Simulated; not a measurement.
A trial structure of TaW2N4 was built thus: species swapped into a database cell of Li2MgBr4 (Cmmm, No. 65), with W on the Li sites, Ta on the Mg sites and N on the Br sites. Lengths were set from tabulated atomic sizes, so they are only a guess.

```xyz
7
Lattice="3.1240 -4.4154 0.0000 3.1240 4.4154 0.0000 0.0000 0.0000 3.1153" Properties=species:S:1:pos:R:3 pbc="T T T"
Ta    0.0000    0.0000    0.0000
W     1.5620    2.2077    1.5576
W     1.5620   -2.2077    1.5576
N     1.4980    0.0000    1.5576
N     4.7499    0.0000    1.5576
N     3.1240   -2.2652    0.0000
N     3.1240    2.2652    0.0000
```

The calculation used DFT PBE, scalar-relativistic, plane waves, PAW. Cutoff 420 eV, Gaussian smearing, Γ-centred meshes. Cell and atoms relax first on a coarse mesh, the cell is then made exact in the group found at 0.06 to 0.08 Å, and last on a converged mesh; the steps can't lower the symmetry of their start. No spin polarisation.

A guess keeps its type if space group and coordination stay and the shape of the cell changes little (axis ratios within about 15 %, angles within 6°); the volume may change.

Question: Does it keep its structure type, or change into something else?

Answer: It keeps its type. The symmetry stays Cmmm (No. 65). The volume per atom shrinks by 10.5 %, from 12.3 to 11.0 Å³. The shortest distance goes from 2.15 Å (Ta–N) to 2.08 Å (W–N). Counting neighbours within 15 % of an atom's shortest distance, the start has N 4/5, Ta 6, W 6 and the end N 4/5, Ta 6, W 6.

Formation energies are uncorrected and refer to the elements' standard structures at the same level (N₂ as a molecule).

Question: At what energy does it end?

Answer: −0.38 eV/atom.

The last run used a 6×6×10 mesh (in the run's order of axes) for its 7-atom cell and Gaussian smearing of 0.10 eV. Spin–orbit coupling, which can matter for Ta and W, is left out. A later test with randomly moved atoms ended 16 meV/atom lower on a coarse mesh, in Cm at a loose tolerance, which is no clear verdict on its stability. Another cell of the same search, in C2/m, lies 85 meV/atom lower, so this cell isn't the stable form at this level.

In counts of neighbours, a slash parts the counts of unlike sites.

Wall time of the runs with 7 atoms in the input, where recorded: PBE single point (2 runs), 17 to 18 s each; PBE cell relaxation (3 runs), 15 s to 2.3 min each. They ran on one thread of Intel Xeon Platinum 8259CL (Skylake/Cascade Lake). Launch command: `dft run input.yaml --threads 1 --pin off --max-ram 2560MiB --backend cpu --events-out ev --progress --plain --runs-dir out`. Each time covers all that its run computed. The hosts were shared with other jobs. The program was a development build.
